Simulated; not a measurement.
# Run, KHBrO

Input file of the program:

```yaml
crystal:
  lattice:
    - [7.255162, -0.099745, -0.013285]
    - [-0.055173, 4.160704, -0.020468]
    - [-0.018013, -0.050172, 10.028885]
  atoms:
    - { symbol: H, position: [0.290435, 0.252032, 0.379955] }
    - { symbol: H, position: [0.195687, 0.760705, 0.888462] }
    - { symbol: H, position: [0.790008, 0.248629, 0.117128] }
    - { symbol: H, position: [0.698766, 0.765935, 0.613447] }
    - { symbol: O, position: [0.379704, 0.235367, 0.45974] }
    - { symbol: O, position: [0.123518, 0.747522, 0.959401] }
    - { symbol: O, position: [0.870692, 0.218847, 0.03204] }
    - { symbol: O, position: [0.612453, 0.749395, 0.536236] }
    - { symbol: K, position: [0.191669, 0.225399, 0.094554] }
    - { symbol: K, position: [0.303167, 0.760102, 0.58557] }
    - { symbol: K, position: [0.687258, 0.25442, 0.413417] }
    - { symbol: K, position: [0.818969, 0.777262, 0.915167] }
    - { symbol: Br, position: [0.050511, 0.771743, 0.317251] }
    - { symbol: Br, position: [0.425117, 0.234224, 0.818701] }
    - { symbol: Br, position: [0.55693, 0.744593, 0.172338] }
    - { symbol: Br, position: [0.949091, 0.260128, 0.676887] }
kpoints:
  mp_grid: { grid: [3, 4, 2], shift: [0.0, 0.0, 0.5] }
magnetization:
  spin_polarized: false
scf:
  occupations: { method: fermi_dirac, width: 0.0625 }
  lower_state_search: "off"
  max_iter: 200
hamiltonian:
  pseudopotentials: { kind: paw }
  xc: r2scan
basis:
  ecutwfc: 500
  fft_grid_basis: typed
output:
  forces: true
  stress: true
  eigenvalues: true
  bader: true
  populations: true
  elf: true
  write_potential: true
  volumetric_format: npy
  dos:
    e_range: [-12, 8]
    de: 0.05
    projected: { site_lists: { Br: [Br], H: [H], K: [K], O: [O] } }
    method: { smearing: { sigma: 0.1, scheme: gaussian } }
checkpoint:
  read: saved_state
```

The run starts from an earlier solution of this cell. 

Excerpt of what it printed:

```
SCF iter   1: F=-19681.4217 eV  Δρ=1.77e-3  dr2=1.25e-3  dr2_τ=9.34e-4  defer=3
SCF iter   2: F=-19681.4231 eV  Δρ=4.56e-4  dr2=3.05e-4  dr2_τ=1.74e-5  defer=20
SCF iter   3: F=-19681.4233 eV  Δρ=1.61e-4  dr2=4.87e-5  dr2_τ=4.62e-6  defer=20
SCF iter   4: F=-19681.4233 eV  Δρ=5.66e-5  dr2=1.28e-5  dr2_τ=6.77e-7  defer=20
SCF iter   5: F=-19681.4233 eV  Δρ=3.13e-5  dr2=3.58e-6  dr2_τ=1.27e-7  defer=20
SCF iter   6: F=-19681.4233 eV  Δρ=1.48e-5  dr2=8.58e-7  dr2_τ=2.34e-8  defer=20
SCF iter   7: F=-19681.4233 eV  Δρ=5.38e-6  dr2=1.40e-7  dr2_τ=3.65e-9  defer=20
SCF iter   8: F=-19681.4233 eV  Δρ=1.52e-6  dr2=1.04e-8  dr2_τ=6.40e-10
Free energy (F): -19681.4233 eV
Harris-Foulkes:  -19681.4233 eV  (|F-HF|=7.39e-9)
Internal energy: -19681.1263 eV  (E = F + TS)
E sigma→0 (E₀):  -19681.2748 eV
Entropy (-TS):   -0.2970 eV (-18.564 meV/atom)
Fermi energy:    1.2086 eV
--- Per-component energies (eV) ---
  E_band       = -665.7614
  E_kinetic    = 2316.3614
  E_local      = -5341.9138  (includes V_loc(G=0)·N_el)
  E_nonlocal   = 529.7500
  E_hartree    = 1849.6772
  E_xc         = -1864.7763
  E_vxc        = -1674.8263  (∫ρ·V_xc dr)
  E_paw        = -12874.5453  (= ΣΔE_a)
  E_vpaw       = -293.9624  (= ΣTr[D̂ρ^β])
  E_aug_tail   = 0.0022  (compensation charges beyond the density's cutoff)
  E_vtau       = 99.4699  (kinetic-family band-sum trace: ∫τ·v_τ [+ j·A + Jᵃ·Aᵃ] dr)
  E_ewald      = -4294.1364
  E_core_change = -1.5453  (= ΣΔE_core)
  E_smearing   = -0.2970  (= −TS)
--- Stress (GPa, compression-positive) ---
        5.7155       0.5183      -1.6013
        0.5183       4.7736       0.7491
       -1.6013       0.7491       3.6854
  P = ⅓ Tr σ = 4.7248 GPa (47.248 kbar)
--- Löwdin populations: 16 sites ---
  site symbol       q [e]
     0      H      0.6561
     1      H      0.6113
     2      H      0.6566
     3      H      0.6420
     4      O      6.6941
     5      O      6.7414
     6      O      6.6987
     7      O      6.7107
     8      K      8.2471
     9      K      8.2436
    10      K      8.2387
    11      K      8.2255
    12     Br      7.3185
    13     Br      7.2634
    14     Br      7.2956
    15     Br      7.2994
  spilling = 0.0050 (of n_electrons = 92.0000)
--- Bader charges: 16 sites ---
  site symbol  charge [e]  shift [e]
     0      H      0.5162     0.0012
     1      H      0.5726     0.0056
     2      H      0.5170     0.0015
     3      H      0.5324     0.0001
     4      O     -0.9130     0.0010
     5      O     -0.9871     0.0058
     6      O     -0.9132     0.0012
     7      O     -0.9380     0.0004
     8      K      0.8285     0.0001
     9      K      0.8263     0.0002
    10      K      0.8286     0.0002
    11      K      0.8258     0.0004
    12     Br     -0.4496     0.0000
    13     Br     -0.3900     0.0000
    14     Br     -0.4273     0.0000
    15     Br     -0.4291     0.0000
```

Total energies depend on the potentials used, so only differences within one code and one set of settings carry meaning.

Origin: a cell with some sites substituted, so it need not be a known compound. Caveats: many states at the Fermi level without spin polarisation, so a magnetic state may lie lower; the k mesh is coarse if the cell is a metal; atoms or cell far from equilibrium.

Time and hardware: the run behind this (16 atoms in its input) took 3.3 min (wall time) on 2 threads (processor not recorded). The program was a development build.
